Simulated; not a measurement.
Li started at a second open point in zincblende BAs, 65 atoms, charge +1

All numbers come from an electronic-structure code (PAW, plane waves, no spin–orbit coupling) at the single k point (¼, ¼, ¼) without its symmetry partners. The atoms were relaxed with PBEsol in a fixed cell; other functionals are single points on those atoms unless said otherwise. The valence top and gap of the host come from its small cell on a dense mesh, with the band extrema sought between the mesh points, lined up by the mean potential, PBEsol gap 1.08 eV, r²SCAN gap 1.36 eV. The charge correction uses an assumed dielectric constant of 9.8.

Relaxed structure:

```cif
data_structure
_symmetry_space_group_name_H-M 'P 1'
_symmetry_Int_Tables_number 1
_cell_length_a 9.5358
_cell_length_b 9.5358
_cell_length_c 9.5358
_cell_angle_alpha 90.000
_cell_angle_beta 90.000
_cell_angle_gamma 90.000
_cell_volume 867.09
loop_
_atom_site_label
_atom_site_type_symbol
_atom_site_fract_x
_atom_site_fract_y
_atom_site_fract_z
_atom_site_occupancy
B1 B 0.99984 0.99942 0.99900 1
B2 B 0.99989 0.99947 0.49916 1
B3 B 0.99987 0.49956 0.99904 1
B4 B 0.99889 0.50084 0.50043 1
B5 B 0.49998 0.99946 0.99905 1
B6 B 0.50127 0.99846 0.50044 1
B7 B 0.50127 0.50084 0.99805 1
B8 B 0.50329 0.50288 0.50248 1
B9 B 0.24879 0.24837 0.99787 1
B10 B 0.24777 0.24737 0.50169 1
B11 B 0.25016 0.75000 0.99896 1
B12 B 0.24913 0.75106 0.50043 1
B13 B 0.75040 0.24974 0.99897 1
B14 B 0.75148 0.24870 0.50043 1
B15 B 0.75025 0.74986 0.99921 1
B16 B 0.75069 0.75027 0.49932 1
B17 B 0.24879 0.99827 0.24795 1
B18 B 0.25017 0.99939 0.74957 1
B19 B 0.24778 0.50210 0.24695 1
B20 B 0.24913 0.50083 0.75065 1
B21 B 0.75041 0.99939 0.24933 1
B22 B 0.75027 0.99961 0.74944 1
B23 B 0.75148 0.50083 0.24829 1
B24 B 0.75070 0.49974 0.74986 1
B25 B 0.99869 0.24837 0.24797 1
B26 B 0.99980 0.24974 0.74959 1
B27 B 0.99979 0.75000 0.24933 1
B28 B 0.00004 0.74984 0.74943 1
B29 B 0.50253 0.24735 0.24695 1
B30 B 0.50125 0.24870 0.75065 1
B31 B 0.50124 0.75106 0.24831 1
B32 B 0.50015 0.75028 0.74988 1
As1 As 0.12484 0.12442 0.12401 1
As2 As 0.12404 0.12364 0.62592 1
As3 As 0.12404 0.62633 0.12322 1
As4 As 0.12515 0.62523 0.62483 1
As5 As 0.62674 0.12363 0.12321 1
As6 As 0.62566 0.12472 0.62484 1
As7 As 0.62565 0.62523 0.12432 1
As8 As 0.62712 0.62672 0.62630 1
As9 As 0.37507 0.37465 0.11852 1
As10 As 0.37561 0.37520 0.63013 1
As11 As 0.37539 0.87481 0.12373 1
As12 As 0.37552 0.87497 0.62532 1
As13 As 0.87525 0.37496 0.12372 1
As14 As 0.87540 0.37509 0.62532 1
As15 As 0.87531 0.87491 0.12436 1
As16 As 0.87550 0.87508 0.62476 1
As17 As 0.37506 0.11893 0.37424 1
As18 As 0.37538 0.12414 0.87441 1
As19 As 0.37561 0.63054 0.37480 1
As20 As 0.37551 0.62572 0.87457 1
As21 As 0.87524 0.12413 0.37456 1
As22 As 0.87531 0.12478 0.87449 1
As23 As 0.87540 0.62572 0.37468 1
As24 As 0.87550 0.62518 0.87468 1
As25 As 0.11936 0.37465 0.37424 1
As26 As 0.12457 0.37496 0.87441 1
As27 As 0.12456 0.87482 0.37456 1
As28 As 0.12520 0.87491 0.87448 1
As29 As 0.63097 0.37520 0.37479 1
As30 As 0.62615 0.37508 0.87455 1
As31 As 0.62615 0.87498 0.37467 1
As32 As 0.62559 0.87510 0.87468 1
Li1 Li 0.37476 0.37426 0.37387 1
```

Chemical potentials μ are those of reference phases of the elements at zero temperature by the same functional (the usual solids, diamond for C, grey Sn, and the molecules H2, N2, O2, F2, Cl2, Br2 and S8).

```tsv
functional	E(defect) − E(host) − Σ nμ + q·E_VBM (eV)	monopole (eV)	alignment (eV)	formation energy at E_F = VBM (eV)	moment (μB)	wall time, shared host
PBEsol	0.14	0.22	0.03	0.39	0 (no spin)	59 s on 8 threads of Neoverse-V2 (relaxation)
```

Estimate the formation energy and moment that r²SCAN gives on these atoms.

0.44 eV at E_F = VBM (0.18 eV before the monopole term 0.22 eV and the alignment 0.04 eV), moment 0 (no spin).

How does the monopole term follow by hand for this cubic cell?

q²·α·e²/(4πε₀)/(2εL) with the Madelung constant α = 2.837 and e²/4πε₀ = 14.40 eV·Å: 1 × 2.837 × 14.40 / (2 × 9.8 × 9.536) = 0.22 eV.

All elements are taken at their own reference at once; growth conditions shift these energies, within the limits that competing phases set.

One k point and a cell of this size can leave errors of several tenths of an eV in such numbers.
